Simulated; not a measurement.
The numbers come from plane-wave PAW DFT: PBE, no spin polarisation, 420 eV, 9×9×9 Γ-centred k points, fermi-dirac occupations (width 0.1 eV). Nothing was relaxed.

Computed maps in the lattice plane spanned by a (left to right, 4.15 Å, 13 points from zero) and b (bottom to top, 4.15 Å, 13 points from zero), 90° apart, at height 0.500 along c. The fields are smooth PAW ones with compensation charges, not the true ones near nuclei.

Valence density. Digits on a logarithmic scale: 0 up to 0.03 e/Å³, each further digit a factor of 1.6, 9 from 1.3 e/Å³ up:
```
6799986555555
6999998544445
7999998643345
7999998644345
6899997554445
6688876556655
6556655678886
6544455799998
7543446899999
7543346899999
6544445899999
6555555689997
6667766667766
```

**Question.** The cell is ThOs2. Which atoms lie within 0.2 Å of this plane, and where (fractions of a and b)?

**Answer.** Os at (0.75, 0.25), Os at (0.25, 0.75). The whole cell:
```
Os Th
1.0
     0.00000    4.14652    0.00000
     4.14652    0.00000    0.00000
     2.07326    2.07326   -5.04195
Os Th
2 1
Direct
  0.75000 0.25000 0.50000
  0.25000 0.75000 0.50000
  0.00000 0.00000 0.00000
```

Origin: a known structure type with other elements, at an estimated volume, so it need not be a known compound. Caveats: many states at the Fermi level without spin polarisation, so a magnetic state may lie lower; atoms or cell far from equilibrium.

Timing: the run behind this (3 atoms in its input) needed 24 s (wall time) on one thread (processor not recorded). The program was a development build.
